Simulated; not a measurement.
All numbers below come from DFT PBE, scalar-relativistic, plane waves, PAW. Settings: cutoff 420 eV, Γ-centred meshes spaced at most about 0.3 Å⁻¹, and about 0.25 Å⁻¹ or finer for metals (2π included), Gaussian smearing. No spin polarisation.

These are static total energies at zero pressure.

Two relaxed structures of Sn₄Ge₃:

A.

```cif
data_structure
_symmetry_space_group_name_H-M 'P6/mmm'
_symmetry_Int_Tables_number 191
_cell_length_a 5.7913
_cell_length_b 5.7913
_cell_length_c 5.9443
_cell_angle_alpha 90.000
_cell_angle_beta 90.000
_cell_angle_gamma 120.000
_cell_volume 172.65
loop_
_atom_site_label
_atom_site_type_symbol
_atom_site_symmetry_multiplicity
_atom_site_Wyckoff_symbol
_atom_site_fract_x
_atom_site_fract_y
_atom_site_fract_z
_atom_site_occupancy
Sn1 Sn 2 e 0.00000 0.00000 0.25091 1
Sn2 Sn 2 d 0.33333 0.66667 0.50000 1
Ge1 Ge 3 f 0.00000 0.50000 0.00000 1
```

B.

```cif
data_structure
_symmetry_space_group_name_H-M 'P6/mmm'
_symmetry_Int_Tables_number 191
_cell_length_a 5.1111
_cell_length_b 5.1111
_cell_length_c 8.8130
_cell_angle_alpha 90.000
_cell_angle_beta 90.000
_cell_angle_gamma 120.000
_cell_volume 199.38
loop_
_atom_site_label
_atom_site_type_symbol
_atom_site_symmetry_multiplicity
_atom_site_Wyckoff_symbol
_atom_site_fract_x
_atom_site_fract_y
_atom_site_fract_z
_atom_site_occupancy
Sn1 Sn 4 h 0.33333 0.66667 0.81795 1
Ge1 Ge 2 d 0.33333 0.66667 0.50000 1
Ge2 Ge 1 b 0.00000 0.00000 0.50000 1
```

Problem. Which form is favoured at zero pressure, and by what margin per atom?

Solution. A is lower, by 58 meV/atom. A has space group P6/mmm (No. 191), 24.7 Å³/atom and no gap on its mesh; B has space group P6/mmm (No. 191), 28.5 Å³/atom and no gap. Counting Ge atoms around Sn (those within 1.25 times the shortest such distance or 1.15 times the sum of covalent radii, 1.27 where that leaves under three; the shortest distance is added where it exceeds 1.18 times the sum of covalent radii; a slash parts the counts of unlike sites), A has Sn 6 from 3.3 Å/6 from 3.4 Å and B has Sn 1. The denser one is the lower, and pressure would at first widen the difference. Even the lower one lies +0.22 eV/atom against the reference forms of the elements (uncorrected), so neither is stable at this level. Both come from invented guesses. The lowest form computed isn't among them: it has space group R-3m (No. 166), 25.2 Å³/atom and lies 76 meV/atom below the best shown.

Cells relaxed within their symmetry can be saddle points. Some candidate types were left out of the draw beforehand, so a known form may be missing.
